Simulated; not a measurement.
Settings compared: K$_{4}$BeP$_{2}$

Input:

```yaml
crystal:
  lattice:
    - [5.650803, 0.0, 0.0]
    - [-2.825402, 4.893741, 0.0]
    - [0.0, -3.262491, 8.680059]
  atoms:
    - { symbol: Be, position: [0.0, 0.0, 0.0] }
    - { symbol: P, position: [0.0845, 0.169, 0.2535] }
    - { symbol: P, position: [0.9155, 0.831, 0.7465] }
    - { symbol: K, position: [0.3894, 0.7788, 0.1682] }
    - { symbol: K, position: [0.6106, 0.2212, 0.8318] }
    - { symbol: K, position: [0.2086, 0.4172, 0.6258] }
    - { symbol: K, position: [0.7914, 0.5828, 0.3742] }
  symmetry: { tolerance: 0.0003 }
kpoints:
  mp_grid: { grid: [4, 4, 4], shift: [0, 0, 0] }
magnetization:
  spin_polarized: false
scf:
  occupations: { method: fermi_dirac, width: 0.0143 }
hamiltonian:
  pseudopotentials: { kind: paw }
  xc: pbe
basis:
  ecutwfc: 420
output:
  forces: true
  stress: true
  eigenvalues: true
```

The command:

```bash
dft run input.yaml --threads 1 --pin off --max-ram 2560MiB --backend cpu --events-out ev --progress --plain --runs-dir out
```

Origin of the cell: a known structure type with other elements, at an estimated volume, so it need not be a known compound.

Output of this run (shortened):

```
Warning: crystal.lattice misses the space group found at crystal.symmetry.tolerance 3.0e-4 in a digit that the deck types, which is why this is a warning: making the lattice exact moves one o […]
Pseudopotentials: kind: paw
Pseudopotential: Be, paw, valence charge 2, recommended cutoff 420 eV (normal), Be.paw
Pseudopotential: P, paw, valence charge 5, recommended cutoff 420 eV (normal), P.paw
Pseudopotential: K, paw, valence charge 9, recommended cutoff 420 eV (normal), K.paw
Functional definition: PBE
  exchange = pbe_x(kappa = kappa, mu = beta*pi^2/3)
  correlation = pbe_c(beta = beta)
Crystal: 7 atoms, lattice volume = 240.035 Å³
Basis set: ecut = 420 eV, 4709 PW (Γ), exchange–correlation on 80×80×128 points (8 copies of the dense FFT grid, shifted against one another)
Bands: 31, of which v1, the nominal top of the filled ones, is band 24 counted from 1 (23 counted from 0)
Symmetry: 12 space group operations
[… 8 lines left out …]
Initial density: superposition of atomic densities (neutral atoms: chi_scale 0, normalization atom), corrected by the library's trained network
Functional: x = pbe(κ = 0.804, μ = 0.219515), c = pbe(β = 0.066725)
SCF iter   1: F=—  HF=-7757.594623 eV  Δρ=6.17e-4  dr2=4.42e-3
SCF iter   2: F=—  HF=-7757.591047 eV  Δρ=5.80e-4  dr2=3.56e-3  defer=29
SCF iter   3: F=—  HF=-7757.590602 eV  Δρ=2.50e-4  dr2=3.01e-4  defer=16
SCF iter   4: F=—  HF=-7757.590764 eV  Δρ=1.05e-4  dr2=1.58e-4  defer=16
SCF iter   5: F=—  HF=-7757.590793 eV  Δρ=3.10e-5  dr2=1.29e-5  defer=16
SCF iter   6: F=—  HF=-7757.590829 eV  Δρ=1.36e-5  dr2=1.30e-6  defer=16
SCF iter   7: F=-7757.590830 eV  HF=-7757.590830 eV  Δρ=2.21e-6  dr2=1.66e-8
SCF 1 converged in 7 iterations: F = -7757.590830 eV  dr2 = 1.66e-8
SCF converged after 7 iterations
Free energy (F): -7757.590830 eV
Harris-Foulkes:  -7757.590830 eV  (|F-HF|=5.65e-8)
Internal energy: -7757.590830 eV  (E = F + TS)
E sigma→0 (E₀):  -7757.590830 eV
Fermi energy:    3.440681 eV
--- Per-component energies (eV) ---
  E_band       = -476.847677
  E_kinetic    = 1167.965177
  E_local      = -2760.766116  (includes V_loc(G=0)·N_el)
  E_nonlocal   = 122.937287
  E_hartree    = 960.966410
  E_xc         = -679.824638
  E_vxc        = -797.086857  (∫ρ·V_xc dr)
  E_paw        = -4325.338934  (= ΣΔE_a)
  E_vpaw       = -131.831164  (= ΣTr[D̂ρ^β])
  E_aug_tail   = -0.000007  (compensation charges beyond the density's cutoff)
  E_ewald      = -2243.530008
  E_smearing   = -0.000000  (= −TS)
  Σ components = -7757.590830   (vs F -7757.590830, Δ=0.00e0)
--- Forces (eV/Å), atoms counted from 1 ---
  atom   1  Be    -0.000000    -0.000000     0.000000
  atom   2  P      0.000000    -0.000000    -1.664307
  atom   3  P     -0.000000     0.000000     1.664307
  atom   4  K      0.000000    -0.000000    -0.154766
  atom   5  K     -0.000000     0.000000     0.154766
  atom   6  K     -0.000000     0.000000     0.030581
  atom   7  K      0.000000    -0.000000    -0.030581
  max |Σ_I F_I| component: 3.24e-17 eV/Å
--- Stress (GPa, compression-positive) ---
        0.069675       0.000000       0.000000
        0.000000       0.069675      -0.000001
        0.000000      -0.000001      -4.959058
  P = ⅓ Tr σ = -1.6066 GPa (-16.066 kbar)
```

The same input was run again with these changes:

1. `scf.n_extra_bands` default → 8; `kpoints.mp_grid.shift` [0, 0, 0] → [0.5, 0.5, 0.5]
2. `scf.n_extra_bands` default → 8; `accuracy` default → high
3. `scf.convergence.dr2_threshold` default → 0.0001
4. `crystal.atoms[0].symbol` Be → Xx; `scf.max_iter` default → 60

| run | end | SCF iterations | P (GPa) | max force component (eV/Å) | moment (μB) | ΔE(σ→0) (meV/atom) |
| --- | --- | --- | --- | --- | --- | --- |
| base | converged | 7 | -1.61 | 1.664 | – | 0 |
| 1 | converged | 7 | -1.60 | 1.664 | – | -0.31 |
| 2 | converged | 10 | -1.61 | 1.664 | – | 0.00 |
| 3 | converged | 6 | -1.61 | 1.664 | – | 0.00 |
| 4 | input refused | 0 | – | – | – | – |

Energies are compared only where functional, datasets, charge and starting cell are the same.

Run 1: the k mesh keeps only part of the crystal's symmetry.
Run 3: the SCF threshold is loose for forces.

The base run took 6.9 s on 1 thread of Arm Neoverse V1, with other jobs on the host, peak memory 0.42 GiB, from the program's own first density.
